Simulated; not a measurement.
An input:

```yaml
crystal:
  lattice:
    - [0.0, 1.9160595532, 1.9160595532]
    - [1.9160595532, 0.0, 1.9160595532]
    - [1.9160595532, 1.9160595532, 0.0]
  atoms:
    - { symbol: Rh, position: [0.0, 0.0, 0.0] }
hamiltonian:
  xc: pbe
  pseudopotentials:
    kind: paw
    paw:
      Rh: "pseudopotentials/Rh.paw"
basis:
  ecutwfc: 420
  fft_grid_basis: typed
kpoints:
  mp_grid: { grid: [14, 14, 14], shift: [0, 0, 0] }
magnetization:
  spin_polarized: false
scf:
  occupations: { method: cold, width: 0.01 }
  lower_state_search: "off"
output:
  stress: true
```

Output

```
Engine: dft, x86_64-unknown-linux-gnu
Pseudopotentials: kind: paw
Pseudopotential: Rh, paw, valence charge 17, recommended cutoff 420 eV (normal) 
Functional definition: PBE
  parameter kappa = 0.804
  parameter beta = 0.06672455060314922
  exchange = pbe_x(kappa = kappa, mu = beta*pi^2/3)
  correlation = pbe_c(beta = beta)
Crystal: 1 atoms, lattice volume = 14.069 Å³
Basis set: ecut = 420 eV, 283 PW (Γ)
Bands: 13, of which v1, the nominal top of the filled ones, is band 9 counted from 1 (8 counted from 0)
Symmetry: 48 space group operations
Space group: Fm-3m (ITA 225), of the structure as read, at distance tolerance 2.4e-5 Å
k-points: 104 of 2744
Non-local potential: Rh, projectors of the file, l = 0: 3, l = 1: 2, l = 2: 2, l = 3: 1
PAW form: soft (Blöchl's): semilocal exchange-correlation on the pseudo side does not see the compensation charge
PAW one-centre angular grid: Rh, 590 points (default); XC on 64 Gauss nodes
Initial density: superposition of atomic densities (neutral atoms: chi_scale 0, normalization atom), corrected by the library's trained network
Initial wavefunctions: pseudopotential atomic-orbital guess
Functional: x = pbe(κ = 0.804, μ = 0.2195149727645171), c = pbe(β = 0.06672455060314922)
SCF iter   1: F=—  HF=-6402.888693 eV  |F-HF|=—  |Δ(HF+E_count)|=         —  Δρ=3.38e-3  dr2=8.44e-4  ethr=1.77e-3  ⟨swp⟩=5.6  Hψ=7681  notcnv=0
SCF iter   2: F=—  HF=-6402.888768 eV  |F-HF|=—  |Δ(HF+E_count)|=   7.57e-5  S|Δr|=    0.00e0  Δρ=1.64e-3  dr2=1.13e-4  ethr=4.96e-6  ⟨swp⟩=2.1  Hψ=3078  notcnv=0  defer=64
SCF iter   3: F=—  HF=-6402.888762 eV  |F-HF|=—  |Δ(HF+E_count)|=   6.10e-6  S|Δr|=    0.00e0  Δρ=8.57e-4  dr2=1.91e-5  ethr=6.65e-7  ⟨swp⟩=2.6  Hψ=2063  notcnv=0  defer=64
SCF iter   4: F=—  HF=-6402.888774 eV  |F-HF|=—  |Δ(HF+E_count)|=   1.19e-5  S|Δr|=    0.00e0  Δρ=1.82e-4  dr2=9.26e-7  ethr=1.12e-7  ⟨swp⟩=2.4  Hψ=1987  notcnv=0  defer=64
SCF iter   5: F=-6402.888775 eV  HF=-6402.888775 eV  |F-HF|=1.23e-8  |Δ(HF+E_count)|=   1.01e-6  S|Δr|=    0.00e0  Δρ=2.23e-5  dr2=1.98e-8  ethr=5.88e-10  ⟨swp⟩=4.2  Hψ=4465  notcnv=0
SCF 1 converged in 5 iterations: F = -6402.888775 eV  dr2 = 1.98e-8
SCF converged after 5 iterations
Stability not checked: this state was not tested for a lower state beside it, because cold or Methfessel-Paxton smearing, or corrected tetrahedra, fill the levels in a way that the test cannot read (fill_not_monotonic; see scf.lower_state_search)
Free energy (F): -6402.888775 eV
Harris-Foulkes:  -6402.888775 eV  (|F-HF|=1.23e-8)
Internal energy: -6402.888796 eV  (E = F + TS)
E sigma→0 (E₀):  -6402.888782 eV
Entropy (-TS):   0.000021 eV (0.021 meV/atom)
Fermi energy:    21.706701 eV
Step filling:    the computed levels leave a gap of 0.0153 eV = 1.5 smearing widths at the electron count; against every level under it full and every level over it empty, smearing changes F+E_penalty+E_count by +8.98e-3 meV and its σ→0 estimate by +2.13e-3 meV
--- Per-component energies (eV) ---
  E_band       = -94.619829
  E_kinetic    = 572.872770
  E_local      = -1591.872363  (includes V_loc(G=0)·N_el)
  E_nonlocal   = 354.632134
  E_hartree    = 559.605091
  E_xc         = -221.749438
  E_vxc        = -278.364985  (∫ρ·V_xc dr)
  E_paw        = -3586.907679  (= ΣΔE_a)
  E_vpaw       = -271.096312  (= ΣTr[D̂ρ^β])
  E_aug_tail   = 0.000839  (compensation charges beyond the density's cutoff)
  E_ewald      = -2489.470151
  E_smearing   = 0.000021  (= −TS)
  E_closure    = 0.000000  (closes the sum)
  Σ components = -6402.888775   (vs F -6402.888775, Δ=0.00e0)
--- Stress (GPa, compression-positive) ---
       -0.385934       0.000000       0.000000
        0.000000      -0.385934       0.000000
        0.000000       0.000000      -0.385934
  P = ⅓ Tr σ = -0.3859 GPa (-3.859 kbar)
```

Command:

```sh
dft run input.yaml --threads 1 --pin off --max-ram 3584MiB --backend cpu --events-out ev --progress --plain --runs-dir out
```

On 1 thread of Intel(R) Xeon(R) Platinum 8259CL CPU @ 2.50GHz (Skylake/Cascade Lake) (shared host) this took about 1.3 s of wall time and 1.3 s of CPU time.
